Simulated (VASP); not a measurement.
# Si (Fmmm) in VASP: single point with PBE

Aim: the single point of Si with PBE.

Program: VASP 6.6.1. These are calculated values, not measurements. Logs are shortened: lines on timing, memory, paths and dates and some standing lists are left out, and cuts for length are marked.

**1. The structure**

It takes space group Fmmm (No. 69, orthorhombic). Conventional cell: a = 4.962 Å, b = 5.005 Å, c = 8.611 Å, α = 90.00°, β = 90.00°, γ = 90.00°. Si (site symmetry mmm) is surrounded by 4 Si at 2.49 Å. Si (site symmetry 2/m) is surrounded by 6 Si at 2.48 to 2.50 Å.

The cell was built by a generator and needn't be a form met in nature.

**2. Single point, PBE**

The input, INCAR:

```
PREC = Accurate ; ENCUT = 520
EDIFF = 1E-6 ; ISMEAR = 0
SIGMA = 0.1 ; LREAL = False
LASPH = True ; NELM = 100
ALGO = Fast ; ISIF = 2
LWAVE = False ; LCHARG = True
GGA = PE ; LELF = True
LVHAR = True ; NBANDS = 13
```

The input, KPOINTS:

```
Automatic mesh
0
Gamma
  14 14 14
```

The input, POSCAR:

```
Si
1.0
    0.0000000000      2.5026382918      4.3056471121
    2.4810550094      0.0000000000      4.3056471121
    2.4810550094      2.5026382918      0.0000000000
Si
3
Direct
    0.5000000000      0.5000000000      0.5000000000
    0.0000000000      0.5000000000      0.5000000000
    0.5000000000      0.0000000000      0.0000000000
```

Potentials or basis: VASP PAW PBE potentials, release 64 (Si).

Command:

```
> cat potpaw_PBE.64/Si/POTCAR > POTCAR
> mpirun -np 1 vasp_std > vasp.out
```

OUTCAR:

```text
PREC = Accurate
   ENCUT = 520
   EDIFF = 1E-6
   ISMEAR = 0
   LREAL = False
   LASPH = True
   NELM = 100
   ISIF = 2
   GGA = PE

 ion  position               nearest neighbor table
   1  0.500  0.500  0.500-   2 2.49   3 2.49   3 2.49   2 2.49
   2  0.000  0.500  0.500-   3 2.48   3 2.48   1 2.49   1 2.49   3 2.50   3 2.50
   3  0.500  0.000  0.000-   2 2.48   2 2.48   1 2.49   1 2.49   2 2.50   2 2.50

  LATTYP: Found a face centered orthorhombic cell.
 ALAT       =     4.9621100188
 B/A-ratio  =     1.0086992357
 C/A-ratio  =     1.7354097736

  Lattice vectors:

 A1 = (   0.0000000000,   2.5026382918,   4.3056471121)
 A2 = (   2.4810550094,   0.0000000000,   4.3056471121)
 A3 = (   2.4810550094,   2.5026382918,   0.0000000000)

Analysis of symmetry for initial positions (statically):
=====================================================================
 Subroutine PRICEL returns:
 Original cell was already a primitive cell.

 Routine SETGRP: Setting up the symmetry group for a
 face centered orthorhombic supercell.

 Subroutine GETGRP returns: Found  8 space group operations
 (whereof  8 operations were pure point group operations)
 out of a pool of  8 trial point group operations.

The static configuration has the point symmetry D_2h.

Analysis of symmetry for dynamics (positions and initial velocities):
=====================================================================
 Subroutine PRICEL returns:
 Original cell was already a primitive cell.

 Routine SETGRP: Setting up the symmetry group for a
 face centered orthorhombic supercell.

 Subroutine GETGRP returns: Found  8 space group operations
 (whereof  8 operations were pure point group operations)
 out of a pool of  8 trial point group operations.

The dynamic configuration has the point symmetry D_2h.

 Subroutine INISYM returns: Found  8 space group operations
 (whereof  8 operations are pure point group operations),
 and found     1 'primitive' translations

----------------------------------------------------------------------------------------

                                     Primitive cell

  volume of cell :      53.4691

  direct lattice vectors                    reciprocal lattice vectors
     0.000000000  2.502638292  4.305647112    -0.201527172  0.199789159  0.116126563
     2.481055009  0.000000000  4.305647112     0.201527172 -0.199789159  0.116126563
     2.481055009  2.502638292  0.000000000     0.201527172  0.199789159 -0.116126563

  length of vectors
     4.980140106  4.969329031  3.524036376     0.306617494  0.306617494  0.306617494

  position of ions in fractional coordinates (direct lattice)
     0.500000000  0.500000000  0.500000000
     0.000000000  0.500000000  0.500000000
[... 97 lines left out ...]
   IMIX   =      4    mixing-type and parameters
     AMIX     =   0.40;   BMIX     =  1.00
     AMIX_MAG =   1.60;   BMIX_MAG =  1.00
  volume/ion in A,a.u.               =      17.82       120.28
  Fermi-wavevector in a.u.,A,eV,Ry     =   0.994873  1.880037 13.466667  0.989772
  Thomas-Fermi vector in A             =   2.126854
   LORBIT       =      0    0 simple, 1 ext, 2 COOP (PROOUT), +10 PAW based schemes
   GGA     = PE    functional components
   LHFCALC =     F    Hartree Fock is set to
   AEXX    =    0.0000 exact exchange contribution
   IVDW    =     0    specifies the selected vdW correction
   LEPSILON=     F    determine dielectric tensor
   LRPA    =     F    only Hartree local field effects (RPA)
 non-spin polarized calculation
 RMM-DIIS sequential band-by-band and
 Gauss-broadening in eV      SIGMA  =   0.10
  energy-cutoff  :      520.00
  volume of cell :       53.47
 maximum number of plane-waves:      1489
 NGX is ok and might be reduce to    40
   NGX = 19   NGY = 19   NGZ = 13

 number of electron      12.0000000 magnetization

 Free energy of the ion-electron system (eV)
  ---------------------------------------------------
  ext. energy  EPLUGINS =         0.00000000
  ---------------------------------------------------
  free energy    TOTEN  =       -14.38411483 eV

  energy without entropy =      -14.37796439  energy(sigma->0) =      -14.38103961

 E-fermi :   7.2441     XC(G=0): -10.1313

 val. band max:        7.2418659192   @ k =  -0.2857   0.2143   0.2143
 cond. band min:       7.2484245313   @ k =  -0.3571   0.1429   0.4286
 fundamental gap:      0.0065586121
 Fermi energy:         7.2441061526

 k-point     1 :       0.0000    0.0000    0.0000
  band No.  band energies     occupation
      1      -5.8031      2.00000
      2       1.7119      2.00000
      3       2.2167      2.00000
      4       5.6822      2.00000
      5       5.7418      2.00000
      6       6.5208      2.00000
      7       7.0374      1.99654
      8       9.3803      0.00000
      9       9.4067      0.00000
     10      10.9868      0.00000
     11      11.4165      0.00000
     12      15.6603      0.00000
     13      15.9756      0.00000
[... 354 lines left out ...]
  band No.  band energies     occupation
      1      -5.2936      2.00000
      2      -0.5316      2.00000
      3       3.2253      2.00000
      4       5.0573      2.00000
      5       5.8307      2.00000
      6       6.7134      2.00000
      7       7.7247      0.00000
      8       9.4574      0.00000
      9      11.0256      0.00000
     10      11.9878      0.00000
     11      13.4786      0.00000
     12      13.9473      0.00000
     13      14.5762      0.00000

 [... further k-points ...]

------------------------ aborting loop because EDIFF is reached ----------------------------------------

  FORCE on cell =-STRESS in cart. coord.  units (eV):
  Direction    XX          YY          ZZ          XY          YZ          ZX
  --------------------------------------------------------------------------------------
  -------------------------------------------------------------------------------------
  Total       -0.0089413     -0.0165131     -0.0096808     -0.0000000      0.0000000      0.0000000
  in kB       -0.2679225     -0.4948085     -0.2900801     -0.0000000      0.0000000      0.0000000
  external PRESSURE =      -0.3509371 kB  Pullay stress =       0.0000000 kB

 VOLUME and BASIS-vectors are now :
 -----------------------------------------------------------------------------
  energy-cutoff  :      520.00
  volume of cell :       53.47
      direct lattice vectors                 reciprocal lattice vectors
     0.000000000  2.502638292  4.305647112    -0.201527172  0.199789159  0.116126563
     2.481055009  0.000000000  4.305647112     0.201527172 -0.199789159  0.116126563
     2.481055009  2.502638292  0.000000000     0.201527172  0.199789159 -0.116126563

 POSITION                                       TOTAL-FORCE (eV/Angst)
 -----------------------------------------------------------------------------------
      2.48106      2.50264      4.30565         0.000000      0.000000      0.000000
      2.48106      1.25132      2.15282         0.000000      0.000000      0.000000
      0.00000      1.25132      2.15282         0.000000      0.000000      0.000000
 -----------------------------------------------------------------------------------
    total drift:                               -0.000000      0.000000      0.000000

  FREE ENERGIE OF THE ION-ELECTRON SYSTEM (eV)
  ---------------------------------------------------
  free  energy   TOTEN  =       -14.3841148341 eV

  energy  without entropy=      -14.3779643916  energy(sigma->0) =      -14.38103961
```

It took 3.1 min on 1 thread of Intel Xeon Platinum 8488C (Sapphire Rapids), shared host; peak memory 0.35 GiB.

Results:

```
Free energy            : -14.3841 eV
Pressure               : 0.0 GPa
Band gap on the k mesh : none (metal or under the smearing width)
```
